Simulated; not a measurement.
**Energy ranking of HfTi3N4 structures**

These are results of DFT PBE, scalar-relativistic, plane waves, PAW, not measurements. Settings: cutoff 420 eV, Γ-centred meshes spaced at most about 0.3 Å⁻¹, and about 0.25 Å⁻¹ or finer for metals (2π included), Gaussian smearing. No spin polarisation.

Energies over the elements count from the elements' standard structures at the same level (N₂ as a molecule), with no fitted energy shifts.

These are static total energies at zero pressure. Only the structures computed here compete, so a lower one can exist. The k mesh leaves some 4 meV/atom of noise in the energy of each metallic cell. Spin–orbit coupling, which can matter for Hf, is left out.

Invented guesses were relaxed alike, and ends that match in structure were merged. ΔE counts from the first row. Coordination counts N atoms around Hf and Ti (those within 1.25 times the shortest such distance or 1.15 times the sum of covalent radii, 1.27 where that leaves under three). The ends were matched against large subsets of the Crystallography Open Database and the Materials Project, so a missing match doesn't prove that a structure is unreported.

```
#                          reached from  type and space group  atoms  Å³/atom  coordination  ΔE (meV/atom)  gap on mesh (eV)  in databases
1  Hf and Ti ordered on rock salt sites      P4/mmm (No. 123)      8     10.2    Hf 6, Ti 6              0              0.00      no match
2  Hf and Ti ordered on rock salt sites       Pm-3m (No. 221)      8     10.2    Hf 6, Ti 6              6              0.00      no match
3        Ti/Hf ordered on a cell of HfN       P-6m2 (No. 187)      8     10.2    Hf 6, Ti 6            100              0.00      no match
```

The lowest: Space group P4/mmm (No. 123), tetragonal, a = 3.074 Å, c = 8.676 Å. Hf has 6 N at 2.17–2.22 Å, 4 Hf at 3.07 Å and 8 Ti at 3.16 Å; Ti on a site of symmetry 4mm is surrounded by 1 N at 2.05 Å, 5 N at 2.17–2.29 Å, 8 Ti at 2.99–3.07 Å and 4 Hf at 3.16 Å; Ti on a site of symmetry 4/mmm is surrounded by 6 N at 2.12–2.17 Å; N on a site of symmetry 4mm has 5 Ti at 2.12–2.17 Å and 1 Hf at 2.22 Å; N on a site of symmetry 4/mmm is surrounded by 2 Ti at 2.05 Å and 4 Ti at 2.17 Å; 1 more site not described. Its energy over the elements is −1.68 eV/atom. It lies below the elements, which doesn't yet make it stable against other compounds or structures. An observed structure of this formula, if there is one, may be missing.

```
Hf Ti N
1.0
     3.07378    0.00000    0.00000
     0.00000    3.07378    0.00000
     0.00000    0.00000    8.67570
Hf Ti N
1 3 4
Direct
  0.00000 0.00000 0.00000
  0.50000 0.50000 0.26374
  0.00000 0.00000 0.50000
  0.50000 0.50000 0.73626
  0.00000 0.00000 0.25579
  0.50000 0.50000 0.50000
  0.00000 0.00000 0.74421
  0.50000 0.50000 0.00000
```

The second: Space group Pm-3m (No. 221), cubic, a = 4.342 Å. Hf has 6 N at 2.17 Å and 12 Ti at 3.07 Å; Ti has 6 N at 2.17 Å, 4 Hf at 3.07 Å and 8 Ti at 3.07 Å; N on a site of symmetry m-3m has 6 Ti at 2.17 Å; around N on a site of symmetry 4/mmm lie 2 Hf at 2.17 Å and 4 Ti at 2.17 Å. Counting N atoms around Hf and Ti, the first and the second both have Hf 6, Ti 6. Shaken at random and relaxed again, row 1 came back. Cells without such a test can be saddle points. Some structure types and database cells were kept out of the candidates from the start, so a known form may be missing.
